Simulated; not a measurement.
One element of this relaxed crystal is hidden as X:

```
cell (Å)
  0.000 2.796 2.796
  2.796 0.000 2.796
  2.796 2.796 0.000
  Sn 0.5000 0.5000 0.5000
  X 0.0000 0.0000 0.0000
```

All-electron LAPW under PBE, scalar-relativistic and without spin polarisation, finds it within 0.04 GPa of zero pressure, with a formation energy of -0.02 eV/atom from the elements, no gap. The structure needn't be the ground state.

Which element is X?

P, which makes the crystal SnP. Other candidates weren't computed, and some may come near.

Of two timed runs behind this (inputs of 2 atoms), the shorter took 1.5 s of wall time and the longer 8.7 s, on one thread of AMD EPYC 9R45 (Zen 5). The hosts were shared with other jobs. The program was a development build.
